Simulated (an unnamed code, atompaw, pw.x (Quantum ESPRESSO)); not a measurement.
# Au: does the PAW (atompaw) potential hold in the solid?

```
Element                 : Au (Z = 79)
Generator               : atompaw 4.2.0.5
Type                    : PAW
Functional              : PBEsol
Relativity              : scalar-relativistic
Frozen core             : [Kr] 4d10 4f14
Valence charge          : 19
Reference configuration : 5s2 5p6 5d10 6s1 6p0
Partial waves           : 5s (bound): rc 1.45 bohr; 6s (bound): rc 2.15 bohr; 5p (bound): rc 1.80 bohr; 6p (bound, empty): rc 2.15 bohr; 5d (bound): rc 1.95 bohr; 5d channel at 0.95 Ry: rc 1.95 bohr
Local potential         : ultrasoft scheme with l = 3 at 0 Ry, radius 1.75 bohr
Core correction         : smooth core density matched at 1.30 bohr
Augmentation charge     : sinc compensation charge, radius 1.70 bohr; PAW radius 2.15 bohr; waves and projectors: custom rrkj vanderbiltortho
```

Crystal test: fcc Au in pw.x 7.5, no spin, 14³ k-points, Fermi–Dirac smearing 0.01 Ry, cutoffs 85/850 Ry. The reference is all-electron LAPW (unnamed code) with the same functional, mesh and smearing; V0 and B0 come from Birch–Murnaghan fits to the pressures at five volumes. Errors are pseudo minus all-electron; Δ is the rms difference of the E(V) curves that follow from these fits, minima aligned, over ±6 % about the mean V0. Mesh and smearing are coarse, so the numbers serve the comparison and aren't converged zero-temperature values; the lattice is a test structure that the element need not adopt.

| V (Å³/atom) | P all-electron (GPa) | P pseudo (GPa) |
| --- | --- | --- |
| 16.240 | 9.36 | 8.94 |
| 16.668 | 3.84 | 3.45 |
| 17.095 | -0.81 | -1.16 |
| 17.522 | -4.72 | -5.07 |
| 17.950 | -8.01 | -8.35 |

All-electron: a0 = 4.083 Å (V0 = 17.02 Å³/atom), B0 = 175.2 GPa.

Pseudopotential: mean pressure error (GPa): -0.37; a0 (Å): 4.080; a0 error (%): -0.07; B0 error (%): +0.7; Δ (meV/atom): 1.4.

Question: At the middle volume, how do free energy and pressure move when the wave cutoff is lowered (ecutrho held at 850 Ry)?

Answer:

```tsv
cutoff (Ry)	shift of F (meV/atom)	shift of P (GPa)
38	+100.2	-3.24
51	+15.8	-0.24
68	+3.5	-0.20
```

Input at the middle volume:

```
&control
  calculation='scf', prefix='x', pseudo_dir='./', outdir='./tmp', tstress=.true., disk_io='none'
/
&system
  ibrav=0, nat=1, ntyp=1, ecutwfc=85, ecutrho=850, nbnd=18,
  occupations='smearing', smearing='fd', degauss=0.01
/
&electrons
  conv_thr=1e-09, mixing_beta=0.4, electron_maxstep=70
/
ATOMIC_SPECIES
Au 1.0 Au.UPF
CELL_PARAMETERS angstrom
  0.00000000 2.04462203 2.04462203
  2.04462203 0.00000000 2.04462203
  2.04462203 2.04462203 0.00000000
ATOMIC_POSITIONS crystal
Au 0.0000 0.0000 0.0000
K_POINTS automatic
14 14 14 0 0 0
```

```bash
pw.x < Au.scf.in > Au.scf.out
```

Lines of the output:

```
Message from routine setup:
     using ibrav=0 with symmetry is DISCOURAGED, use correct ibrav instead
     lattice parameter (alat)  =       5.4642  a.u.
     unit-cell volume          =     115.3628 (a.u.)^3
     number of electrons       =        19.00
     number of Kohn-Sham states=           18
     kinetic-energy cutoff     =      85.0000  Ry
     charge density cutoff     =     850.0000  Ry
     scf convergence threshold =      1.0E-09
     Exchange-correlation= SLA PW PSX PSC
     number of k points=   104  Fermi-Dirac smearing, width (Ry)=  0.0100
     iteration #  1     ecut=    85.00 Ry     beta= 0.40
     total energy              =    -952.21474039 Ry
     estimated scf accuracy    <       0.07438865 Ry
     iteration #  2     ecut=    85.00 Ry     beta= 0.40
     total energy              =    -952.22738208 Ry
     estimated scf accuracy    <       0.00179184 Ry
     iteration #  3     ecut=    85.00 Ry     beta= 0.40
     total energy              =    -952.22744290 Ry
     estimated scf accuracy    <       0.00056395 Ry
     iteration #  4     ecut=    85.00 Ry     beta= 0.40
     total energy              =    -952.22747913 Ry
     estimated scf accuracy    <       0.00002591 Ry
     iteration #  5     ecut=    85.00 Ry     beta= 0.40
     total energy              =    -952.22748638 Ry
     estimated scf accuracy    <       0.00000188 Ry
     iteration #  6     ecut=    85.00 Ry     beta= 0.40
     total energy              =    -952.22748703 Ry
     estimated scf accuracy    <       0.00000002 Ry
     iteration #  7     ecut=    85.00 Ry     beta= 0.40
     total energy              =    -952.22748704 Ry
     estimated scf accuracy    <       0.00000002 Ry
     iteration #  8     ecut=    85.00 Ry     beta= 0.40
     the Fermi energy is    19.9603 ev
!    total energy              =    -952.22748705 Ry
     estimated scf accuracy    <          7.3E-10 Ry
     smearing contrib. (-TS)   =      -0.00141759 Ry
     convergence has been achieved in   8 iterations
          total   stress  (Ry/bohr**3)                   (kbar)     P=      -11.56
     Message from routine punch:
     Nothing written, as per user request (disk_io='none')
```

The run at the middle volume (104 k-points, 8 iterations) took about 28 s on one core of a shared host (Intel(R) Xeon(R) 6975P-C, 192 threads, 378 GiB, load 58).
